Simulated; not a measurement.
# Notes on LaMgTl

```yaml
crystal:
  lattice:
    - [7.75572, -0.04621, -0.18228]
    - [-3.91788, 6.90876, 0.09188]
    - [-0.11148, 0.00052, 4.78893]
  atoms:
    - { symbol: La, position: [0.42019, 0.00957, 0.02680] }
    - { symbol: La, position: [0.57560, 0.57382, 0.99307] }
    - { symbol: La, position: [0.00721, 0.43508, 0.00858] }
    - { symbol: Mg, position: [0.74830, 0.99547, 0.49941] }
    - { symbol: Mg, position: [0.25358, 0.26133, 0.51122] }
    - { symbol: Mg, position: [0.98592, 0.74614, 0.48883] }
    - { symbol: Tl, position: [0.00671, 0.01248, 0.98328] }
    - { symbol: Tl, position: [0.65035, 0.33020, 0.48089] }
    - { symbol: Tl, position: [0.34155, 0.68545, 0.49055] }
```

Single point with PBEsol, no spin polarisation. Cutoff 420 eV, PAW datasets, 3×3×4 (shifted by 0, 0, 0.5 steps) k mesh, fermi-dirac filling (width 0.0864 eV).

**Question.** What does the stress say?

**Answer.** The pressure is -0.6 GPa (compression positive), so with the atoms held at these fractions the cell would first shrink; the forces are large, so a full relaxation may end otherwise. The principal stresses -2.4, -1.4, 2.0 GPa differ, so its shape would change too.

**Question.** Is there a gap?

**Answer.** Counting bands on this mesh leaves a gap of 0.18 eV, but it is narrow, so a finer mesh and a narrower smearing would have to settle it.

**Question.** What do density and ELF say about some of the short contacts?

**Answer.** Mg–Tl at 2.86 Å: least valence density 0.17 e/Å³ and ELF 0.20 there. La–Tl at 3.12 Å: least valence density 0.22 e/Å³ and ELF 0.22 there. Mg–Mg at 3.31 Å: least valence density 0.08 e/Å³ and ELF 0.42 there. These are pseudo-fields; inside the PAW spheres they differ from the all-electron ones.

**Question.** Where is the largest force?

**Answer.** The largest is on Tl8: 0.88 eV/Å, components (0.67, 0.22, 0.54). It makes 138° with the line to a nearest neighbour, Mg5 at 2.86 Å, pointing away from it.

**Question.** Is it stable against the elements?

**Answer.** -0.38 eV an atom against the elements' usual phases (free molecules for gases, crystals otherwise, with no correction for O₂ or N₂), so it is bound against them; other compounds may still compete. Relaxing would lower it.

Origin: a strained cell with displaced atoms, so it need not be a known compound. Caveats: the k mesh is coarse if the cell is a metal; the gap is not wide against the smearing; f levels without a U or exact exchange are poorly placed.

Cost: the run behind this (9 atoms in its input) needed 41 s on 2 threads (processor not recorded). The program was a development build.
